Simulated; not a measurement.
Cu2Te (antifluorite), relaxed with r2SCAN, was run under altered settings. All numbers are computed, without spin polarisation but where a row says otherwise.

```xyz
3
Lattice="0.0000 3.0596 3.0596 3.0596 0.0000 3.0596 3.0596 3.0596 0.0000" Properties=species:S:1:pos:R:3 pbc="T T T"
Te    0.0000    0.0000    0.0000
Cu    1.5298    1.5298    1.5298
Cu    4.5894    4.5894    4.5894
```

The base run's other keys:
```yaml
kpoints:
  mp_grid: { grid: [4, 4, 4] }
hamiltonian:
  xc: hse06
scf:
  occupations: { method: fermi_dirac, width: 0.02 }
  n_extra_bands: 4
```

It takes 23 iterations with 1139 plane waves at 420 eV and 8 k points, and leaves a mean stress of +2.45 GPa. The gap over this mesh is 0.934 eV.

Outcomes, with energy and stress as changes against the base:
```tsv
setting	outcome	ΔF (meV/atom)	Δ mean stress (GPa)	gap on the mesh (eV)	iterations
hamiltonian.xc: wpbeh	converged	–	+0.3	0.876	24
PBE hybrid, exx coeff 1.0, omega 0.1 1/Å	converged	–	+2.2	5.593	37
PBE hybrid, exx coeff 0.1, omega 0.5 1/Å	converged	–	+0.1	0.069	20
PBE hybrid, exx coeff 0.1, omega 0.1 1/Å	converged	–	-0.3	0.344	20
scf.occupations: cold 0.05	converged	0.0	0.0	0.934	25
scf.occupations: methfessel_paxton 0.05	converged	0.0	0.0	0.934	24
```
A dash marks a value that wasn't obtained or can't be compared. Stress is positive in compression.

- hamiltonian.xc: wpbeh. The mean stress moves by +0.3 GPa and the gap on the mesh by -0.058 eV (to 0.876). It's another functional on the same cell, so totals aren't comparable.
- PBE hybrid, exx coeff 1.0, omega 0.1 1/Å. That is 100 % exact exchange, screened with ω = 0.1 1/Å, against HSE06's 25 % screened at 0.208 1/Å. The mean stress moves by +2.2 GPa and the gap on the mesh by +4.660 eV (to 5.593). Totals of different functionals aren't comparable. The program warns that on this mesh the truncation of the exchange isn't bounded, so part of the change can be an error of the mesh.
- PBE hybrid, exx coeff 0.1, omega 0.5 1/Å. That is 10 % exact exchange, screened with ω = 0.5 1/Å, against HSE06's 25 % screened at 0.208 1/Å. The mean stress moves by +0.1 GPa and the gap on the mesh by -0.865 eV (to 0.069). Totals of different functionals aren't comparable.
- PBE hybrid, exx coeff 0.1, omega 0.1 1/Å. That is 10 % exact exchange, screened with ω = 0.1 1/Å, against HSE06's 25 % screened at 0.208 1/Å. The mean stress moves by -0.3 GPa and the gap on the mesh by -0.590 eV (to 0.344). Totals of different functionals aren't comparable. The program warns that on this mesh the truncation of the exchange isn't bounded, so part of the change can be an error of the mesh.

Within 1 meV an atom, 0.1 GPa and 0.005 eV of the base stay: scf.occupations: cold 0.05; scf.occupations: methfessel_paxton 0.05.

Spin-orbit coupling is left out, which matters wherever the heavy atoms make up the band edges.

The stress of a hybrid is loosely converged in these runs.

Gaps or overlaps of about a tenth of an eV are at the limit of these meshes: between the points read a gap can be smaller or closed.

The meshes of the hybrids are coarse, so their gaps aren't converged to the digits shown.

Cost: 7 timed runs behind this (inputs of 3 atoms) took 22 to 30 s of wall time each (median 24 s), on 4 threads (processor not recorded). Among them: HSE06 single point, 25 s. Launch command: `dft run input.yaml --threads 4 --pin off --max-ram 3686MiB --backend cpu --events-out ev --progress --plain --runs-dir out`. The program was a development build.
